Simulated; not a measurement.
## Settings compared: ZnNi3C

Launch command:

```bash
dft run input.yaml --threads 1 --pin off --max-ram 2560MiB --backend cpu --events-out ev --progress --plain --runs-dir out
```

input.yaml:

```yaml
crystal:
  lattice:
    - [3.765009, 0.0, 0.0]
    - [0.0, 3.765009, 0.0]
    - [0.0, 0.0, 3.765009]
  atoms:
    - { symbol: Zn, position: [0.0, 0.0, 0.0] }
    - { symbol: C, position: [0.5, 0.5, 0.5] }
    - { symbol: Ni, position: [0.0, 0.5, 0.5] }
    - { symbol: Ni, position: [0.5, 0.0, 0.5] }
    - { symbol: Ni, position: [0.5, 0.5, 0.0] }
  symmetry: { tolerance: 0.0003 }
kpoints:
  mp_grid: { grid: [5, 5, 5], shift: [0, 0, 0] }
magnetization:
  spin_polarized: false
scf:
  occupations: { method: methfessel_paxton, width: 0.1876 }
hamiltonian:
  pseudopotentials: { kind: paw }
  xc: r2scan
basis:
  ecutwfc: 500
output:
  forces: true
  stress: true
  eigenvalues: true
  write_density: true
  write_potential: true
  elf: true
  volumetric_format: npy
relax:
  max_steps: 40
  cell: {}
```

Origin of the cell: a known structure type with other elements, at an estimated volume, so it need not be a known compound.

Output of this run (shortened):

```
Pseudopotentials: kind: paw
Pseudopotential: Zn, paw, valence charge 12, recommended cutoff 500 eV (meta_gga), Zn.paw
Pseudopotential: C, paw, valence charge 4, recommended cutoff 500 eV (meta_gga), C.paw
Pseudopotential: Ni, paw, valence charge 18, recommended cutoff 500 eV (meta_gga), Ni.paw
Functional definition: r2SCAN
  exchange = r2scan_x(k0 = k0, k1 = k1, a1 = a1)
  correlation = r2scan_c
Crystal: 5 atoms, lattice volume = 53.370 Å³
Basis set: ecut = 500 eV, 1357 PW (Γ), exchange–correlation on 120×120×120 points (64 copies of the dense FFT grid, shifted against one another)
Bands: 42, of which v1, the nominal top of the filled ones, is band 35 counted from 1 (34 counted from 0)
Symmetry: 48 space group operations
[… 11 lines left out …]
Initial density: superposition of atomic densities (neutral atoms: chi_scale 0, normalization atom), corrected by the library's trained network
Functional: x = r2scan, c = r2scan; τ floored in thin density (d = 2e-4 eV/Å³)
SCF iter   1: F=—  HF=-21113.243794 eV  Δρ=2.82e-2  dr2=2.72e-1  dr2_τ=2.02e-1
SCF iter   2: F=—  HF=-21113.404352 eV  S|Δr|=    0.00e0  Δρ=8.57e-3  dr2=1.54e-2  dr2_τ=5.14e-3  defer=17
SCF iter   3: F=—  HF=-21113.399047 eV  S|Δr|=    0.00e0  Δρ=8.61e-3  dr2=2.58e-2  dr2_τ=1.27e-4  defer=17
SCF iter   4: F=—  HF=-21113.395840 eV  S|Δr|=    0.00e0  Δρ=2.95e-3  dr2=2.40e-3  dr2_τ=1.21e-4  defer=17
SCF iter   5: F=—  HF=-21113.395004 eV  S|Δr|=    0.00e0  Δρ=1.32e-3  dr2=3.72e-4  dr2_τ=1.55e-5  defer=17
SCF iter   6: F=—  HF=-21113.395207 eV  S|Δr|=    0.00e0  Δρ=6.49e-4  dr2=1.12e-4  dr2_τ=4.16e-6  defer=17
SCF iter   7: F=—  HF=-21113.395266 eV  S|Δr|=    0.00e0  Δρ=1.68e-4  dr2=9.70e-6  dr2_τ=1.01e-7  defer=17
SCF iter   8: F=—  HF=-21113.395264 eV  S|Δr|=    0.00e0  Δρ=9.59e-5  dr2=2.78e-6  dr2_τ=2.17e-8  defer=17
SCF iter   9: F=—  HF=-21113.395264 eV  S|Δr|=    0.00e0  Δρ=1.55e-5  dr2=1.05e-7  dr2_τ=1.17e-9  defer=17
SCF iter  10: F=-21113.395264 eV  HF=-21113.395264 eV  S|Δr|=    0.00e0  Δρ=5.32e-6  dr2=1.66e-8  dr2_τ=9.61e-11
relax step   1: F+E_penalty+E_count = -21113.395264 eV  Δ(F+E_penalty+E_count) = +0.000e0 eV  max|allowed force component| = 0.0 eV/Å  Δτ_max = 0.0000 Å  P = -5.374 GPa  Ω = 53.370 Å³  (10 SC […]
relax step   2: F+E_penalty+E_count = -21113.414412 eV  Δ(F+E_penalty+E_count) = -1.915e-2 eV  max|allowed force component| = 0.0 eV/Å  Δτ_max = 0.0000 Å  P = -2.710 GPa  Ω = 52.646 Å³  energ […]
relax step   3: F+E_penalty+E_count = -21113.421040 eV  Δ(F+E_penalty+E_count) = -6.628e-3 eV  max|allowed force component| = 0.0 eV/Å  Δτ_max = 0.0000 Å  P = +0.141 GPa  Ω = 51.929 Å³  energ […]
relax step   4: F+E_penalty+E_count = -21113.421017 eV  Δ(F+E_penalty+E_count) = +2.298e-5 eV  max|allowed force component| = 0.0 eV/Å  Δτ_max = 0.0000 Å  P = +0.002 GPa  Ω = 51.963 Å³  energ […]
relax step   5: F+E_penalty+E_count = -21113.419524 eV  Δ(F+E_penalty+E_count) = +1.493e-3 eV  max|allowed force component| = 0.0 eV/Å  Δτ_max = 0.0000 Å  P = -0.029 GPa  Ω = 51.963 Å³  stress off target by 2.90e-2 GPa […]
SCF 5 converged in 8 iterations: F = -21113.419524 eV  dr2 = 2.44e-11
basis re-selected at this cell: Δ(F+E_penalty+E_count) = +1.493e-3 eV, ΔP = -0.031 GPa vs the last step (what re-selecting the basis moved, of the pressure what is left beyond the Pulay corre […]
SCF converged after 8 iterations
Stability not checked: this state was not tested for a lower state beside it, because cold or Methfessel-Paxton smearing, or corrected tetrahedra, fill the levels in a way that the test cannot read (fill_not_monotonic; […]
Free energy (F): -21113.419524 eV
Harris-Foulkes:  -21113.419524 eV  (|F-HF|=7.28e-12)
Internal energy: -21113.402348 eV  (E = F + TS)
E sigma→0 (E₀):  -21113.415230 eV
Entropy (-TS):   -0.017176 eV (-3.435 meV/atom)
Fermi energy:    15.943833 eV
--- Per-component energies (eV) ---
  E_band       = -911.674567
  E_kinetic    = 1071.644768
  E_local      = -12773.864082  (includes V_loc(G=0)·N_el)
  E_nonlocal   = 2569.847516
  E_hartree    = 5382.845895
  E_xc         = -409.020159
  E_vxc        = -472.046943  (∫ρ·V_xc dr)
  E_paw        = -6886.842234  (= ΣΔE_a)
  E_vpaw       = -2105.572592  (= ΣTr[D̂ρ^β])
  E_aug_tail   = 0.000651  (compensation charges beyond the density's cutoff)
  E_vtau       = 32.623913  (kinetic-family band-sum trace: ∫τ·v_τ [+ j·A + Jᵃ·Aᵃ] dr)
  E_ewald      = -10066.907105
  E_core_change = -1.107598  (= ΣΔE_core)
  E_smearing   = -0.017176  (= −TS)
  Σ components = -21113.419524   (vs F -21113.419524, Δ=0.00e0)
--- Forces (eV/Å), atoms counted from 1 ---
  atom   1  Zn     0.000000     0.000000    -0.000000
  atom   2  C     -0.000000     0.000000    -0.000000
  atom   3  Ni     0.000000     0.000000     0.000000
  atom   4  Ni     0.000000     0.000000     0.000000
  atom   5  Ni    -0.000000    -0.000000    -0.000000
  max |Σ_I F_I| component: 0.0 eV/Å
--- Stress (GPa, compression-positive) ---
       -0.028970       0.000000      -0.000000
        0.000000      -0.028970       0.000000
       -0.000000       0.000000      -0.028970
  P = ⅓ Tr σ = -0.0290 GPa (-0.290 kbar)
--- Relaxed structure (4 steps of the walk, 4 accepted, 1 SCFs on fresh bases) ---
  F+E_penalty+E_count = -21113.419524 eV   max|allowed force component| = 0.0 eV/Å   (the final SCF, on the basis selected at the relaxed cell)
  cell:  # Å, volume = 51.9630 Å³
    - [3.731626, 0.0, 0.0]
    - [0.0, 3.731626, 0.0]
    - [0.0, 0.0, 3.731626]
  atoms:
    - { symbol: Zn, position: [0.0, 0.0, 0.0] }
    - { symbol: C, position: [0.5, 0.5, 0.5] }
    - { symbol: Ni, position: [0.0, 0.5, 0.5] }
    - { symbol: Ni, position: [0.5, 0.0, 0.5] }
    - { symbol: Ni, position: [0.5, 0.5, 0.0] }
```

The same input was run again with these changes:

1. `scf.n_extra_bands` default → 4; `scf.mixing.algorithm` default → anderson; `scf.mixing.beta` default → 0.5; `scf.mixing.ndim` default → 4
2. `scf.lower_state_search` default → "off"; `kpoints.mp_grid.shift` [0, 0, 0] → [0.5, 0.5, 0.5]
3. `scf.mixing.algorithm` default → broyden; `scf.mixing.beta` default → 0.9; `scf.n_extra_bands` default → 1
4. `kpoints.mp_grid.grid` [5, 5, 5] → [5, 4, 6]; `scf.max_iter` default → 100

```json
{"run": "base", "end": "converged", "SCF iterations": "39", "volume (Å³/atom)": "10.39", "max force component (eV/Å)": "0.000", "moment (μB)": "–", "ΔE(σ→0) (meV/atom)": "0"}
{"run": "1", "end": "converged", "SCF iterations": "41", "volume (Å³/atom)": "10.39", "max force component (eV/Å)": "0.000", "moment (μB)": "–", "ΔE(σ→0) (meV/atom)": "0.00"}
{"run": "2", "end": "converged", "SCF iterations": "37", "volume (Å³/atom)": "10.39", "max force component (eV/Å)": "0.000", "moment (μB)": "–", "ΔE(σ→0) (meV/atom)": "-10.07"}
{"run": "3", "end": "converged", "SCF iterations": "43", "volume (Å³/atom)": "10.39", "max force component (eV/Å)": "0.000", "moment (μB)": "–", "ΔE(σ→0) (meV/atom)": "0.00"}
{"run": "4", "end": "converged", "SCF iterations": "52", "volume (Å³/atom)": "10.40", "max force component (eV/Å)": "0.000", "moment (μB)": "–", "ΔE(σ→0) (meV/atom)": "-5.15"}
```

Energies are compared only where functional, datasets, charge and starting cell are the same.

Not properties of the system: run 4 (a mesh that breaks the symmetry).

Caveats of the base run: no spin polarisation, so a magnetic state may lie lower; the k mesh is coarse if the cell is a metal; the relaxation held the start's symmetry, so the end may be a saddle point; wide smearing.

Run 4: the k mesh keeps only part of the crystal's symmetry.

Time of the base run: 15 s on 1 thread of Intel(R) Xeon(R) 6975P-C (Granite Rapids), on a shared host, peak memory 0.63 GiB, from the program's own first density.
